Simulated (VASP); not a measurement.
# Al₂Cu: electric field gradients, by functional and GGA

Al₂Cu, I4/mcm (no. 140), 6 atoms in the cell.

| Functional | GGA | LASPH | Vzz of Al (V/Å²) | Vzz of Cu (V/Å²) | Time (s) |
|---|---|---|---|---|---|
| LDA | CA | True | -8.12 | -25.83 | 20 |
| PBE | PE | True | -8.10 | -26.23 | 18 |
| PBEsol | PS | True | -8.04 | -26.21 | 18 |
| RPBE | RP | True | -8.08 | -26.47 | 18 |
| r2SCAN | default | True | -8.09 | -26.24 | 71 |
| SCAN | default | True | 7.30 | -27.34 | 90 |
| TPSS | default | True | -8.00 | -25.93 | 100 |
| PBE | PE | False | -8.11 | -26.12 | 16 |

Limits: row 6: where the asymmetry is near 1, two components of opposite sign are almost equal, so the sign of Vzz can flip with a small change.

## Input of the first row

INCAR:
```
GGA = CA
PREC = Accurate
ENCUT = 450
EDIFF = 1E-7
LREAL = False
LASPH = True
ALGO = Normal
NELM = 120
LWAVE = False
LCHARG = False
ISMEAR = 1
SIGMA = 0.1
KPAR = 4
LEFG = True
QUAD_EFG = -220 146.6
```

KPOINTS:
```
k-points
0
Gamma
  9 9 9
```

POSCAR:
```
Al2Cu
1.0
   -3.0335000000      3.0335000000      2.4385000000
    3.0335000000     -3.0335000000      2.4385000000
    3.0335000000      3.0335000000     -2.4385000000
Cu Al
2 4
Direct
    0.2500000000      0.2500000000      0.0000000000
    0.7500000000      0.7500000000      0.0000000000
    0.3419000000      0.1581000000      0.5000000000
    0.8419000000      0.3419000000      0.1838000000
    0.6581000000      0.8419000000      0.5000000000
    0.1581000000      0.6581000000      0.8162000000
```

Commands:
```
cat potpaw_LDA.64/Cu/POTCAR potpaw_LDA.64/Al/POTCAR > POTCAR
mpirun -np 4 vasp_std > vasp.out
```

Changes of the last row against the first:
```
- GGA = CA
- LASPH = True
+ GGA = PE
+ LASPH = False
- cat potpaw_LDA.64/Cu/POTCAR potpaw_LDA.64/Al/POTCAR > POTCAR
+ cat potpaw_PBE.64/Cu/POTCAR potpaw_PBE.64/Al/POTCAR > POTCAR
```

VASP 6.6.1 took 20 s on 4 cores (Intel Xeon 6975P-C (Granite Rapids)), a shared host.
